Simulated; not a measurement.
The calculation used DFT PBE, scalar-relativistic, plane waves, PAW. Settings: cutoff 420 eV, Γ-centred meshes spaced at most about 0.3 Å⁻¹, and about 0.25 Å⁻¹ or finer for metals (2π included), Gaussian smearing. No spin polarisation.

All energies are static (0 K, no zero-point motion).

Two relaxed structures of SiSn5:

A.

```yaml
crystal:
  lattice:
    - [3.36710, 0.00000, 0.00000]
    - [-1.68355, 2.91600, 0.00000]
    - [0.00000, 0.00000, 15.84288]
  atoms:
    - { symbol: Si, position: [0.00000, 0.00000, 0.00000] }
    - { symbol: Sn, position: [0.66667, 0.33333, 0.85701] }
    - { symbol: Sn, position: [0.00000, 0.00000, 0.67611] }
    - { symbol: Sn, position: [0.66667, 0.33333, 0.50000] }
    - { symbol: Sn, position: [0.00000, 0.00000, 0.32389] }
    - { symbol: Sn, position: [0.66667, 0.33333, 0.14299] }
```

B.

```yaml
crystal:
  lattice:
    - [4.56838, 0.00000, 0.00000]
    - [-2.28419, 3.95634, 0.00000]
    - [0.00000, 0.00000, 22.50313]
  atoms:
    - { symbol: Si, position: [0.33333, 0.66667, 0.01278] }
    - { symbol: Si, position: [0.66667, 0.33333, 0.98722] }
    - { symbol: Sn, position: [0.33333, 0.66667, 0.12988] }
    - { symbol: Sn, position: [0.66667, 0.33333, 0.87012] }
    - { symbol: Sn, position: [0.00000, 0.00000, 0.82402] }
    - { symbol: Sn, position: [0.00000, 0.00000, 0.69678] }
    - { symbol: Sn, position: [0.00000, 0.00000, 0.17599] }
    - { symbol: Sn, position: [0.00000, 0.00000, 0.30322] }
    - { symbol: Sn, position: [0.66667, 0.33333, 0.34947] }
    - { symbol: Sn, position: [0.66667, 0.33333, 0.47686] }
    - { symbol: Sn, position: [0.33333, 0.66667, 0.65053] }
    - { symbol: Sn, position: [0.33333, 0.66667, 0.52314] }
```

Question: Which form is favoured at zero pressure, and by what margin per atom?

Answer: B is lower, by 100 meV/atom. A has Si and Sn ordered on hcp sites, space group P-6m2 (No. 187), 25.9 Å³/atom and no gap on its mesh; B has Si and Sn ordered on diamond sites, space group P-3m1 (No. 164), 33.9 Å³/atom and no gap. Counting Sn atoms around Si (those within 1.25 times the shortest such distance or 1.15 times the sum of covalent radii; the shortest distance is added where it is long for a bond), A has Si 6 from 3.0 Å and B has Si 1. The lower one is the more open, so pressure narrows the difference. Even the lower one lies +0.12 eV/atom against the reference forms of the elements (uncorrected), so neither is stable at this level. In A, Si is surrounded by 6 Sn at 2.99 Å and 6 Si at 3.37 Å; around Sn on a site of symmetry 3m lie 3 Si at 2.99 Å and 9 Sn at 3.37–3.46 Å; Sn on a second site of symmetry 3m is surrounded by 12 Sn at 3.37–3.46 Å; 1 more site not described. In B, around Si lie 1 Sn at 2.64 Å and 3 Si at 2.70 Å; around Sn on its first site lie 1 Si at 2.64 Å and 3 Sn at 2.83 Å; Sn on its second site is surrounded by 4 Sn at 2.83–2.86 Å; 3 more sites not described. Both come from invented guesses.

The zero gap of P-3m1 may come from the functional, which often closes small gaps. Cells relaxed within their symmetry can be saddle points.
